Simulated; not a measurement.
## Se vacancy in LaSe, calculated

Computed with a plane-wave PAW code (scalar-relativistic, PAW set soft_2): PBE, no spin polarisation, 420 eV cutoff, k-mesh 3×3×3.

The relaxed host crystal (no gap at this level of theory):

```
La Se
1.0
     0.00000    3.05378    3.05378
     3.05378    0.00000    3.05378
     3.05378    3.05378    0.00000
La Se
1 1
Direct
  0.50000 0.50000 0.50000
  0.00000 0.00000 0.00000
```

Supercell of 32 atoms, rows of the matrix [[-3,1,1],[1,1,-3],[1,-3,1]] times the cell vectors; Se vacancy at (0.000, 0.000, 0.000) in fractions of the cell above. Atoms are relaxed at the host's cell, from a start shaken by 0.03 Å near the defect.

Distances from the empty Se site (Å), by shell of the perfect crystal:

```
shell  perfect crystal  relaxed, charge 0
 6 La             3.05               3.08
```

```csv
charge,gap of the cell on the mesh (eV)
0,0.00
```

Formation energy of the neutral defect: 4.52 eV, taking atoms from and to the elements' standard states (no corrections for gases), so it belongs to those chemical potentials alone.

Caveats: small supercell, so energies and levels can be off by tenths of an eV; one random start near the defect, so other minima are possible.

Wall time of the runs, where recorded: PBE cell relaxation (2 atoms), 2.6 s; PBE single point (32 atoms), 9.6 s; PBE relaxation (31 atoms), 4.6 min. They ran on 8 threads of Intel Xeon Platinum 8259CL (Skylake/Cascade Lake). Each time covers all that its run computed. The machines were shared, so the times are rough. The program was a development build.
